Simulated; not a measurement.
Structure: InGaP2, ordered on the zincblende lattice (I-42d) with 8 atoms a cell, at its r2SCAN minimum. The symmetry is I-42d (No. 122, tetragonal); a = 5.691 Å, c = 11.284 Å in the conventional setting, 22.84 Å³ an atom. Ga is surrounded by 4 P at 2.37 Å; P is surrounded by 2 Ga at 2.37 Å and 2 In at 2.55 Å; In is surrounded by 4 P at 2.55 Å.

```cif
data_structure
_symmetry_space_group_name_H-M 'P 1'
_symmetry_Int_Tables_number 1
_cell_length_a 6.9299
_cell_length_b 6.9299
_cell_length_c 6.9299
_cell_angle_alpha 131.518
_cell_angle_beta 131.518
_cell_angle_gamma 70.992
_cell_volume 182.70
loop_
_atom_site_label
_atom_site_type_symbol
_atom_site_fract_x
_atom_site_fract_y
_atom_site_fract_z
_atom_site_occupancy
Ga1 Ga 0.00000 0.00000 0.00000 1
P1 P 0.37500 0.34793 0.47293 1
Ga2 Ga 0.75000 0.25000 0.50000 1
P2 P 0.09793 0.62500 0.97293 1
In1 In 0.50000 0.50000 0.00000 1
P3 P 0.87500 0.90207 0.52707 1
In2 In 0.25000 0.75000 0.50000 1
P4 P 0.65207 0.12500 0.02707 1
```

3 runs of a plane-wave code on this cell differ in the functional (and in the settings that go with it). Levels are in eV from each run's valence top; v1 is the last filled band, c1 the first empty one.

Run A, mean stress 0.0 GPa (compression positive):
```tsv
point	v2	v1	c1	c2
Γ	-0.01	0.00	1.59	1.93
X	-0.93	-0.93	1.90	1.90
P	-1.02	-1.02	2.72	2.72
N	-1.20	-1.07	3.31	3.54
M	-1.46	-1.46	2.05	2.05
S	-1.02	-0.92	2.27	3.28
```

Run B, mean stress -0.1 GPa (compression positive):
```tsv
point	v2	v1	c1	c2
Γ	-0.01	0.00	2.58	2.94
X	-0.99	-0.99	2.96	2.96
P	-1.09	-1.09	3.83	3.83
N	-1.28	-1.14	4.52	4.72
M	-1.56	-1.56	3.07	3.07
S	-1.08	-0.98	3.34	4.42
```

Run C, mean stress +2.0 GPa (compression positive):
```tsv
point	v2	v1	c1	c2
Γ	-0.01	0.00	1.11	1.68
X	-0.90	-0.90	1.54	1.54
P	-0.98	-0.98	2.35	2.35
N	-1.16	-1.04	2.99	3.22
M	-1.41	-1.41	1.80	1.80
S	-0.98	-0.89	2.01	2.95
```

Question: Match the runs to PBE, r2SCAN, PBE0.

Answer: A is r2SCAN, B is PBE0, C is PBE. In order of the gap: PBE 1.11, r2SCAN 1.59, PBE0 2.58 eV.

Values at 0 K without nuclear motion; spin polarisation is off, and the phase may be a hypothetical one.

No spin-orbit coupling is included; it can move band edges with weight on the heavy atoms by tenths of an eV.

The stress of a hybrid is loosely converged in these runs.

Wall time of the runs with 8 atoms in the input: PBE band structure, 16 s; r2SCAN single point, 17 s; PBE relaxation, 40 s; r2SCAN relaxation, 56 s; PBE0 single point, 3.3 min. They ran on 4 threads of Arm Neoverse V1. Launch command: `dft run input.yaml --threads 4 --pin off --max-ram 6451MiB --backend cpu --events-out ev --progress --plain --runs-dir out`. Each time covers all that its run computed. The hosts were shared with other jobs. The program was a development build.
